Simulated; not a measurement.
Structure optimisation: lithium, dhcp

These are results of DFT, revPBE, plane waves (420 eV) with PAW, scalar-relativistic, not measurements. (PAW data from PBE, frozen cores regenerated.)

k-point mesh 12×12×3, Fermi-Dirac smearing 0.1 eV, no spin polarisation. Cell and atoms relax.

Starting structure:

```
Li
1.0
     3.12643    0.00000    0.00000
    -1.56321    2.70756    0.00000
     0.00000    0.00000   10.21091
Li
4
Direct
  0.00000 0.00000 0.00000
  0.00000 0.00000 0.50000
  0.33333 0.66667 0.25000
  0.66667 0.33333 0.75000
```

**Question.** The pressure at the start is -0.3 GPa. By how much does the volume change?

**Answer.** From 21.61 to 21.13 Å³ per atom, -2.2 %. The final cell has a = 3.106 Å, c = 10.122 Å (c/a = 3.259).

**Question.** How much energy does the relaxation gain?

**Answer.** 0.4 meV per atom.

The revPBE relaxation behind this (4 atoms in its input) took 4.1 s of wall time on 2 threads of Arm Neoverse V1. The host was shared with other jobs. The program was a development build.
